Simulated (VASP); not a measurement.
**GeSe in VASP: how settings move the PBE single point**

The PBE single point of GeSe (rocksalt), under -1.0 % strain along z alone is repeated with altered inputs. Which of them can be trusted? This is a trial cell built on a prototype, not taken from a measured structure, and it needn't be the compound's ground state.

Program: VASP 6.6.1. PAW datasets, plane waves. No spin polarisation (in the reference). The prototype was imposed, so other structures may be more stable.

### Step 1. The system as given

The cell comes from an earlier relaxation with r2SCAN in another program, then strained, with the atoms relaxed again. Some of the altered inputs switch spin polarisation on.

The symmetry is I4/mmm (No. 139, tetragonal); a = 3.975 Å, c = 5.566 Å in the conventional setting, 21.99 Å³ an atom. Near Ge stand 6 Se at 2.78–2.81 Å; near Se stand 6 Ge at 2.78–2.81 Å.

The structure in full:

```cif
data_structure
_symmetry_space_group_name_H-M 'P 1'
_symmetry_Int_Tables_number 1
_cell_length_a 3.9554
_cell_length_b 3.9554
_cell_length_c 3.9752
_cell_angle_alpha 59.834
_cell_angle_beta 59.834
_cell_angle_gamma 60.332
_cell_volume 43.97
loop_
_atom_site_label
_atom_site_type_symbol
_atom_site_fract_x
_atom_site_fract_y
_atom_site_fract_z
_atom_site_occupancy
Ge1 Ge 0.00000 0.00000 0.00000 1
Se1 Se 0.50000 0.50000 0.50000 1
```

### Step 2. The reference run

File INCAR:

```
ENCUT = 520.000000
SIGMA = 0.020000
EDIFF = 1.00e-07
GGA = PE
PREC = Accurate
IBRION = -1
ISIF = 2
ISMEAR = -1
NBANDS = 17
NELM = 120
NSW = 0
LASPH = .TRUE.
LCHARG = .FALSE.
LWAVE = .FALSE.
LREAL = .FALSE.
```

File KPOINTS:

```
KPOINTS created by Atomic Simulation Environment
0
Gamma
8 8 8
0 0 0
```

File POSCAR:

```
Ge Se
 1.0000000000000000
     0.0000000000000000    2.8108905653999998    2.7827816597999999
     2.8108905653999998    0.0000000000000000    2.7827816597999999
     2.8108905653999998    2.8108905653999998    0.0000000000000000
 Ge  Se
   1   1
Cartesian
  0.0000000000000000  0.0000000000000000  0.0000000000000000
  2.8108905653999998  2.8108905653999998  2.7827816597999999
```

A file KPOINTS_OPT adds named points for the levels; it doesn't enter the self-consistent loop.

Potentials: the recommended PBE PAW datasets, 20 valence electrons.

The run is started by

```bash
$ mpirun -np 1 vasp_std
```

### Step 3. Try 1

Changes to INCAR since step 2:

```diff
@@ -3,4 +3,2 @@
 EDIFF = 1.00e-07
-GGA = PE
-PREC = Accurate
 IBRION = -1
@@ -15 +13,3 @@
 LREAL = .FALSE.
+PREC = Normal
+METAGGA = M06L
```

KPOINTS is that of step 2.

POSCAR is that of step 2.

### Step 4. Try 2

File INCAR:

```
ENCUT = 520.000000
EDIFF = 1.00e-07
PREC = Accurate
IBRION = -1
ISIF = 2
NBANDS = 17
NELM = 120
NSW = 0
LASPH = .TRUE.
LCHARG = .FALSE.
LWAVE = .FALSE.
LREAL = .FALSE.
ISMEAR = -5
SIGMA = 0.05
NELECT = 19.5
METAGGA = SCAN
```

KPOINTS is that of step 2.

POSCAR is that of step 2.

### Step 5. Try 3

File INCAR:

```
ENCUT = 520.000000
EDIFF = 1.00e-07
PREC = Accurate
IBRION = -1
ISIF = 2
NBANDS = 17
NELM = 120
NSW = 0
LASPH = .TRUE.
LCHARG = .FALSE.
LWAVE = .FALSE.
LREAL = .FALSE.
ISMEAR = -4
SIGMA = 0.005
METAGGA = SCAN
```

KPOINTS is that of step 2.

POSCAR is that of step 2.

### Step 6. Try 4

Changes to INCAR since step 2:

```diff
@@ -9,3 +9,2 @@
 NBANDS = 17
-NELM = 120
 NSW = 0
@@ -15 +14,4 @@
 LREAL = .FALSE.
+NELM = 79
+ISPIN = 2
+MAGMOM = 1.0
```

KPOINTS is that of step 2.

POSCAR is that of step 2.

What does the calculation give? Wanted: for each run, changed; ending; energy change; pressure; electronic steps; usable.

As calculated:

| run | changed | ending | energy change (meV/atom) | pressure (GPa) | gap on the mesh (eV; negative: overlap) | electronic steps | time | usable |
| --- | --- | --- | --- | --- | --- | --- | --- | --- |
| ref. | – | converged | 0 | 2.0 | 0.17 | 14 | 53 s | yes |
| 1 | PREC = Normal, METAGGA = M06L | not converged | – | – | – | 120 | 9 min | no |
| 2 | ISMEAR = -5, SIGMA = 0.05, NELECT = 19.5, METAGGA = SCAN | converged | – | -21.9 | – | 22 | 3.3 min | no |
| 3 | ISMEAR = -4, SIGMA = 0.005, METAGGA = SCAN | converged | – | 0.2 | 0.08 | 18 | 2.5 min | yes |
| 4 | ISPIN = 2, MAGMOM = 1 | refused | – | – | – | – | 0.8 s | no |

Of 4 altered inputs, 2 gave no result, 1 ended normally on a faulty or unsound input, 1 gave usable results.

Time and hardware: 4 of the runs behind this (VASP; inputs of 2 atoms; 1 unconverged or failed) lasted 53 s to 9 min of wall time each, on one MPI rank of Intel Xeon Platinum 8488C. Of these: PBE single point, 53 s. The hosts were shared, so the times are rough.
